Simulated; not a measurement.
All numbers below come from DFT PBE, scalar-relativistic, plane waves, PAW. Settings: cutoff 420 eV, Γ-centred meshes spaced at most about 0.3 Å⁻¹, and about 0.25 Å⁻¹ or finer for metals (2π included), Gaussian smearing. No spin polarisation.

These are static total energies at zero pressure.

Problem. Order these relaxed structures of ZnCd3Se2 by energy, lowest first, with the energy over the lowest of them.
A.

```cif
data_structure
_symmetry_space_group_name_H-M 'P4/mmm'
_symmetry_Int_Tables_number 123
_cell_length_a 3.9974
_cell_length_b 3.9974
_cell_length_c 9.6451
_cell_angle_alpha 90.000
_cell_angle_beta 90.000
_cell_angle_gamma 90.000
_cell_volume 154.12
loop_
_atom_site_label
_atom_site_type_symbol
_atom_site_symmetry_multiplicity
_atom_site_Wyckoff_symbol
_atom_site_fract_x
_atom_site_fract_y
_atom_site_fract_z
_atom_site_occupancy
Zn1 Zn 1 a 0.00000 0.00000 0.00000 1
Cd1 Cd 2 h 0.50000 0.50000 0.15171 1
Cd2 Cd 1 d 0.50000 0.50000 0.50000 1
Se1 Se 2 g 0.00000 0.00000 0.24539 1
```

B.

```cif
data_structure
_symmetry_space_group_name_H-M 'P6/mmm'
_symmetry_Int_Tables_number 191
_cell_length_a 7.0931
_cell_length_b 7.0931
_cell_length_c 3.9763
_cell_angle_alpha 90.000
_cell_angle_beta 90.000
_cell_angle_gamma 120.000
_cell_volume 173.25
loop_
_atom_site_label
_atom_site_type_symbol
_atom_site_symmetry_multiplicity
_atom_site_Wyckoff_symbol
_atom_site_fract_x
_atom_site_fract_y
_atom_site_fract_z
_atom_site_occupancy
Zn1 Zn 1 a 0.00000 0.00000 0.00000 1
Cd1 Cd 3 g 0.50000 0.00000 0.50000 1
Se1 Se 2 c 0.33333 0.66667 0.00000 1
```

C.

```cif
data_structure
_symmetry_space_group_name_H-M 'P4/mmm'
_symmetry_Int_Tables_number 123
_cell_length_a 5.3958
_cell_length_b 5.3958
_cell_length_c 5.7485
_cell_angle_alpha 90.000
_cell_angle_beta 90.000
_cell_angle_gamma 90.000
_cell_volume 167.36
loop_
_atom_site_label
_atom_site_type_symbol
_atom_site_symmetry_multiplicity
_atom_site_Wyckoff_symbol
_atom_site_fract_x
_atom_site_fract_y
_atom_site_fract_z
_atom_site_occupancy
Zn1 Zn 1 d 0.50000 0.50000 0.50000 1
Cd1 Cd 2 g 0.00000 0.00000 0.73746 1
Cd2 Cd 1 c 0.50000 0.50000 0.00000 1
Se1 Se 2 f 0.00000 0.50000 0.00000 1
```

Solution. A (0 meV/atom), C (79 meV/atom), B (136 meV/atom). Forms: A P4/mmm; C P4/mmm; B P6/mmm. Counting Se atoms around Cd and Zn (those within 1.25 times the shortest such distance or 1.15 times the sum of covalent radii, 1.27 where that leaves under three; the shortest distance is added where it exceeds 1.18 times the sum of covalent radii; a slash parts the counts of unlike sites): A has Zn 2, Cd 4/8 from 3.7 Å; C has Zn 8 from 3.9 Å, Cd 4; B has Zn 6 from 4.1 Å, Cd 4. All come from invented guesses.

Zn atoms have no neighbour within bonding distance in P6/mmm, so such a cell has in effect fallen apart. Cells relaxed within their symmetry can be saddle points. Some candidate types were left out of the draw beforehand, so a known form may be missing.
